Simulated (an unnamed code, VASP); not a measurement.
# H: VASP beside the unnamed code

```
CELL_PARAMETERS angstrom
5.64622 0.00000 0.00000
0.00000 5.64622 0.00000
0.00000 0.00000 5.64622
ATOMIC_POSITIONS crystal
H 0.49841 0.90282 0.00151
H 0.40696 0.83319 0.93797
H 0.56653 0.42562 0.54860
H 0.55489 0.42764 0.41809
H 0.98733 0.04482 0.63286
H 0.88947 0.01714 0.71660
H 0.79041 0.52742 0.87197
H 0.85590 0.55587 0.76329
H 0.22896 0.49387 0.81604
H 0.25247 0.48304 0.68728
H 0.03233 0.98806 0.25769
H 0.94595 0.97699 0.16007
```

Alike in both runs: functional r2SCAN; dispersion D3(BJ); k mesh 1 × 1 × 1; occupations fermi-dirac, width 0.02 eV; no spin polarisation.

The unnamed code relaxed the structure, and its values are those at the end. VASP's run is a single point on that final structure, the one shown.

|  | VASP | unnamed code |
| --- | --- | --- |
| version | VASP 6.6.1 | unnamed code |
| potentials or method | VASP PAW PBE potentials, release 64 (H) | scalar-relativistic, plane waves, PAW |
| plane-wave cutoff (eV) | 520 | 500 |
| valence electrons in the cell | 12 | 12 |

```tsv
	VASP	unnamed code	unnamed code less VASP
rms of the force components (eV/Å)	0.110	0.112	+0.0017
dispersion energy (meV/atom)	-7.3	-7.3	0.00
```

The functional is the same, so the differences come from potentials, cutoffs and numerics. The unnamed code warned: «dispersion_damping_borrowed».

Caveats: the PAW data sets were made with another functional, which shifts forces and pressure a little (VASP). r2SCAN opens gaps a little over a GGA but as a rule still falls short of measured ones.

How long it took:

|  | VASP | unnamed code |
| --- | --- | --- |
| wall time | not given | 21 s |
| run on | 1 core | 1 thread |
| processor | Intel Xeon 6975P-C (Granite Rapids) | Arm Neoverse V1 |
| launch command | `mpirun -np 1 vasp_gam > vasp.out` | `dft run input.yaml --threads 1 --pin off --max-ram 3072MiB --backend cpu --events-out ev --progress --plain --runs-dir out` |

Each run was timed once on a shared host, so it is rough. The unnamed code's time covers its whole relaxation, of 3 steps. The unnamed code was a development build.
